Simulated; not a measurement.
## WO3 under strain: ¹⁷O NMR of the central transition

Cell: an entry of the Crystallography Open Database (COD), relaxed with PBE at fixed cell and then changed (z compressed by 2 %, ions relaxed).

```
W O
1.0
     5.28850    0.00000    0.00000
     0.00000    5.28850    0.00000
     0.00000    0.00000    7.70535
W O
4 12
Direct
  0.50000 0.00000 0.27763
  0.00000 0.50000 0.22237
  0.00000 0.50000 0.72237
  0.50000 0.00000 0.77763
  0.20813 0.79187 0.25000
  0.70813 0.70813 0.25000
  0.79187 0.20813 0.25000
  0.29187 0.29187 0.25000
  0.29187 0.70813 0.75000
  0.79187 0.79187 0.75000
  0.70813 0.29187 0.75000
  0.20813 0.20813 0.75000
  0.50000 0.00000 0.00705
  0.00000 0.50000 0.49295
  0.00000 0.50000 0.99295
  0.50000 0.00000 0.50705
```

Sites (sets of like atoms) are named by element and the number of their first atom in this list.

The numbers come from a DFT calculation (PBE, plane waves and PAW, scalar-relativistic, 420 eV cutoff, Γ-centred 5×5×3 k-points, Fermi–Dirac smearing 0.02 eV).

¹⁷O has I = 5/2 and Q = -25.58 mb (Pyykkö 2018); at 14.1 T its Larmor frequency is ν₀ = 81.4 MHz. Only the quadrupole interaction is simulated: positions count from each site's isotropic chemical shift, and J coupling is left out, as are shift anisotropy and dipolar coupling, which fast spinning averages.

Problem. What does the ¹⁷O spectrum (fast magic-angle spinning) show for each site?

Solution. 

```tsv
site	first shell	C_Q (MHz)	η	P_Q (MHz)	δ_QIS (ppm)	breadth (kHz)
O5	2 W at 1.91 Å, angle 161°	-2.65	0.45	2.74	-6.78	1.28
O13	2 W at 1.77–2.08 Å, angle 180°	-1.07	0.00	1.07	-1.04	0.181
```

δ_QIS = −(ν_Q²/30ν₀²)[I(I+1) − 3/4](1 + η²/3) × 10⁶ ppm with ν_Q = 3|C_Q|/[2I(2I−1)]; it falls as 1/B₀² in ppm, and the breadth as 1/B₀ in kHz.

An axis of threefold or higher order runs through O13, so V_zz lies along it and η is zero.

Without spin–orbit coupling the gradients at and beside W can be off by some per cent, at some sites by more.

The relaxation (5 steps) took 21 s of wall time (68 s of CPU time) and 0.85 GiB at its peak, on 4 threads of Intel Xeon Platinum 8259CL CPU @ 2.50GHz (Skylake/Cascade Lake) (x86_64; 16 cores open to the job, memory cap 8.0 GiB, no GPU), a shared host with a load of 0.6 a core.
